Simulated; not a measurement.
Density of states of a AlTlSbP cell (elements on a zinc blende lattice, relaxed), per eV and atom, broadened by Gaussian smearing of width 0.1 eV and averaged over bins of 0.3 eV, from 8 eV under the Fermi level at most up to where the solved bands end.

All numbers below come from DFT PBE, scalar-relativistic, plane waves, PAW.

Settings: cutoff 420 eV, Γ-centred mesh 5×5×5 on the computed 16-atom cell, Gaussian smearing of 0.10 eV; no spin polarisation.

```
CELL_PARAMETERS angstrom
-6.15967 6.17309 -0.01657
-6.15606 -0.01334 6.14712
-0.00179 6.15432 6.13198
ATOMIC_POSITIONS crystal
Al 0.98922 0.99634 0.99028
Al 0.98730 0.51678 0.01641
Al 0.49706 0.48793 0.02595
Al 0.01655 0.48558 0.48140
P 0.37545 0.87826 0.36832
P 0.89006 0.39075 0.36021
P 0.89078 0.86180 0.88490
P 0.36141 0.38785 0.36467
Sb 0.88478 0.86096 0.36180
Sb 0.36107 0.85976 0.88802
Sb 0.87789 0.37758 0.87319
Sb 0.36259 0.38810 0.88884
Tl 0.51763 0.98960 0.00127
Tl 0.00541 0.00772 0.49846
Tl 0.48630 0.01337 0.48780
Tl 0.50652 0.50900 0.48509
```

```
E − E_F (eV) total P 3p Sb 5p Al 3p Tl 6p
       -6.60  0.115  0.028  0.012  0.004  0.003
       -6.30  0.709  0.164  0.079  0.019  0.015
       -6.00  0.195  0.043  0.025  0.008  0.005
       -5.70  0.406  0.090  0.066  0.018  0.016
       -5.40  0.408  0.092  0.084  0.018  0.018
       -5.10  0.386  0.083  0.100  0.024  0.013
       -4.80  0.306  0.064  0.076  0.017  0.009
       -4.50  0.190  0.046  0.040  0.011  0.007
       -4.20  0.177  0.052  0.031  0.012  0.006
       -3.90  0.028  0.009  0.004  0.002  0.001
       -3.60  0.160  0.056  0.026  0.011  0.014
       -3.30  0.424  0.148  0.094  0.084  0.049
       -3.00  0.712  0.229  0.192  0.130  0.108
       -2.70  0.827  0.300  0.202  0.150  0.110
       -2.40  0.932  0.332  0.249  0.185  0.106
       -2.10  0.804  0.284  0.232  0.128  0.110
       -1.80  0.706  0.262  0.210  0.092  0.103
       -1.50  0.788  0.260  0.282  0.086  0.118
       -1.20  0.589  0.161  0.254  0.063  0.083
       -0.90  0.520  0.137  0.240  0.050  0.071
       -0.60  0.367  0.090  0.183  0.027  0.052
       -0.30  0.216  0.056  0.114  0.012  0.027
        0.00  0.054  0.014  0.024  0.002  0.006
        0.30  0.056  0.015  0.007  0.004  0.006
        0.60  0.121  0.036  0.014  0.009  0.012
        0.90  0.275  0.081  0.034  0.022  0.027
```

The columns after the total are the largest Löwdin projections on the valence shells of the potentials, so they needn't add up, and the weight of a shell that a potential lacks goes to other orbitals. The cell has no gap on the mesh.

Spin-orbit coupling is left out, which matters for the bands of heavy elements.

Cost: 2 runs of about 4.2 core-minutes in all (earlier runs that led there not counted), on Intel Xeon 6975P-C (Granite Rapids) (shared hosts).